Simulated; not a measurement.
**CaS (CsCl type): other levels of theory at one geometry**

An exercise on one series of results from a longer session: the logs are not shown, and one member is left open.

Program: an electronic-structure code. Level of theory: DFT at several levels, plane waves, PAW. These are calculated values, not measurements.

1 further run of the same task is left out (set aside as unsound or not needed). Runs told in other sessions of the task aren't counted.

### The system as given

The structure is cubic, space group Pm-3m (No. 221). Conventional cell: a = 3.489 Å, b = 3.489 Å, c = 3.489 Å, α = 90.00°, β = 90.00°, γ = 90.00°. Ca (site symmetry m-3m) has 8 S at 3.02 Å in its first shell of neighbours. Around S (site symmetry m-3m) lie 8 Ca at 3.02 Å.

As a file:

```
Ca S
1.0
     3.48945    0.00000    0.00000
     0.00000    3.48945    0.00000
     0.00000    0.00000    3.48945
Ca S
1 1
Direct
  0.00000 0.00000 0.00000
  0.50000 0.50000 0.50000
```

This cell comes from an earlier session at PBE: 21.244 Å³/atom at -0.07 GPa, on a 10×10×10 mesh, gap on the mesh 1.35 eV.

Levels to run: PBE+SOC; r²SCAN; PBEsol; LDA; HSE06. Hardware: 2 threads of Arm Neoverse V1, shared host.

The first run:

The input, input.yaml:

```yaml
crystal:
  lattice:
    - [3.4894504303, 0.0, 0.0]
    - [0.0, 3.4894504303, 0.0]
    - [0.0, 0.0, 3.4894504303]
  atoms:
    - { symbol: Ca, position: [0.0, 0.0, 0.0] }
    - { symbol: S, position: [0.5, 0.5, 0.5] }
basis:
  ecutwfc: 420
  ecutrho_ratio: 4
kpoints:
  mp_grid: { grid: [10, 10, 10] }
hamiltonian:
  xc: pbe
scf:
  occupations: { method: gaussian, width: 0.05 }
output:
  forces: true
  stress: true
  eigenvalues: true
  populations: true
  dos: { projected: true, de: 0.02 }
  write_density: true
  write_potential: true
  elf: true
  volumetric_format: npy
magnetization:
  noncollinear: true
  spin_orbit: true
```

The run is started by

```console
> dft run input.yaml --threads 2 --pin off --max-ram 2662MiB --backend cpu --events-out ev --progress --plain --runs-dir out
```

Steps of the session up to this table: PBE+SOC; r²SCAN; PBEsol; LDA; HSE06.

One of the session's tables, all rows but one given; the rest of the session is left out.

| level | gap on the mesh (eV) | pressure (GPa) |
| --- | --- | --- |
| PBE | 1.35 | -0.1 |
| LDA | 1.13 | -5.0 |
| PBEsol | 1.23 | -2.7 |
| PBE+SOC | 1.35 | -0.1 |
| r²SCAN | ? | ? |
| HSE06 | 2.27 | -0.7 |

**Question.** Estimate the row for r²SCAN.

As computed: gap on the mesh (eV): 1.80; pressure (GPa): -0.7. In the column «gap on the mesh (eV)» it lies between PBE+SOC (1.35) and HSE06 (2.27).

The pressure runs from -5.0 GPa (LDA) to -0.1 GPa (PBE+SOC); a negative pressure means that level wants a smaller cell, a positive one a larger cell. The gap is widest with HSE06 (2.27 eV) and narrowest with LDA (1.13 eV). Total energies of different levels have different zeros and can't be compared.

Limits of these values: Warnings in the runs' records: stress scf threshold loose, stress exchange threshold loose.

Wall times with 2 atoms in the input: LDA single point, 1.1 s; PBEsol single point, 1.1 s; r2SCAN single point, 3 s; PBE single point with spin-orbit coupling, 6.3 s; PBE single point, 6.4 s; HSE06 single point, 15 s. They ran on 2 threads of Arm Neoverse V1. Each time covers all that its run computed. The machines were shared with other jobs. The program was a development build.
